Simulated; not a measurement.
# LuNi2Si2 (ThCr2Si2 type): a single-point run

Aim: a sound single-point run of LuNi2Si2 (ThCr2Si2 type). The structure is shown as the input types it.

Method: DFT r2SCAN, scalar-relativistic, plane waves, PAW.

### 1 The starting structure

It takes space group I4/mmm (No. 139, tetragonal). Conventional cell: a = 3.885 Å, b = 3.885 Å, c = 9.449 Å, α = 90.00°, β = 90.00°, γ = 90.00°. Lu (site symmetry 4/mmm) has 8 Si at 2.99 Å and 8 Ni at 3.06 Å as nearest neighbours. Ni (site symmetry -4m2) has 4 Si at 2.27 Å as nearest neighbours. Around Si (site symmetry 4mm) lie 4 Ni at 2.27 Å and 1 Si at 2.37 Å and 4 Lu at 2.99 Å.

Structure file:

```
CELL_PARAMETERS angstrom
-1.94267 1.94267 4.72437
1.94267 -1.94267 4.72437
1.94267 1.94267 -4.72437
ATOMIC_POSITIONS crystal
Lu 0.00000 0.00000 0.00000
Ni 0.75000 0.25000 0.50000
Ni 0.25000 0.75000 0.50000
Si 0.37462 0.37462 0.00000
Si 0.62538 0.62538 0.00000
```

### 2 The run

input.yaml reads:

```yaml
crystal:
  lattice:
    - [-1.9426746194, 1.9426746194, 4.7243730462]
    - [1.9426746194, -1.9426746194, 4.7243730462]
    - [1.9426746194, 1.9426746194, -4.7243730462]
  atoms:
    - { symbol: Lu, position: [0.0, 0.0, 0.0] }
    - { symbol: Ni, position: [0.75, 0.25, 0.5], spin: 0.8 }
    - { symbol: Ni, position: [0.25, 0.75, 0.5], spin: 0.8 }
    - { symbol: Si, position: [0.374623686, 0.374623686, 0.0] }
    - { symbol: Si, position: [0.625376314, 0.625376314, 0.0] }
basis:
  ecutwfc: 500
  ecutrho_ratio: 4
kpoints:
  mp_grid: { grid: [1, 1, 1] }
hamiltonian:
  xc: r2scan
scf:
  occupations: { method: gaussian, width: 0.05 }
  max_iter: 80
output:
  forces: true
  stress: true
magnetization:
  spin_polarized: true
```

On the command line:

```
$ dft run input.yaml --threads 4 --pin off --max-ram 8192MiB --backend cpu --events-out ev --progress --plain --runs-dir out
```

Q: Will this input give a usable result? If not, why, and what should change?

This run ends as converged, with warnings (stability check not made). It gives a largest force of 4.3 eV/Å, which is large; a structure far from rest gives such values too, whatever the setting.

Look at the input: kpoints.mp_grid.grid is [1, 1, 1]. Band dispersion is ignored when only one k-point is used.

Run again and compare: set kpoints.mp_grid.grid to [10, 10, 10].

Cost: of two timed runs behind this (inputs of 5 atoms), the shorter took 4 s of wall time and the longer 2 min, on 4 threads of Arm Neoverse V1. The hosts were shared, so the times are rough. The program was a development build.
